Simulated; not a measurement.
## A sheet of Nb2CS2 under strain

A free-standing layer, 5 atoms in a cell of 3.206 × 3.206 Å at 120° (terminated MXene, hcp type), 5.80 Å between its outer nuclei, built from a prototype, its stability not tested in these runs. The program: PBE+D3(BJ), PAW, 420 eV, 12×12×1 mesh. It is strained by x per cent equally along both axes, atoms relaxed; y is the tensile stress along x per length. The small cell can't ripple, as a free sheet would under compression.

| x (%) | y (N/m) | vacuum level over E_F (eV) |
| --- | --- | --- |
| -4.0 | -14.58 | 5.99 |
| -2.0 | ? | ? |
| 0.0 | -0.01 | 5.85 |
| 2.0 | 5.54 | 5.76 |
| 4.0 | 10.82 | 5.65 |
| 7.0 | 16.89 | 5.61 |

**Question.** Fit y = c1 x + c2 x² to the other rows, give the stiffness, and predict the missing row.

**Answer.** Least squares on the rows shown. y = 3.1741 x − 0.11078 x². The stiffness C11 + C12 is 100 c1 = 317 N/m, and the parabola would peak at x = 14 %, far outside the rows, so that is no strength. At x = -2.0 the fit asked for gives -6.79 N/m. The run gave -6.67 N/m, so the fit is 0.12 N/m too low, within the rms miss on the fitted rows (0.18 N/m).

In the withheld run the vacuum level lies 5.93 eV over E_F.

Wall times with 5 atoms in the input, where recorded: PBE+D3(BJ) relaxation (5 runs), 46 to 51 s each; PBE+D3(BJ) cell relaxation, 59 s. They ran on one thread (processor not recorded). The times give a sense of scale, and aren't a controlled comparison. The program was a development build.
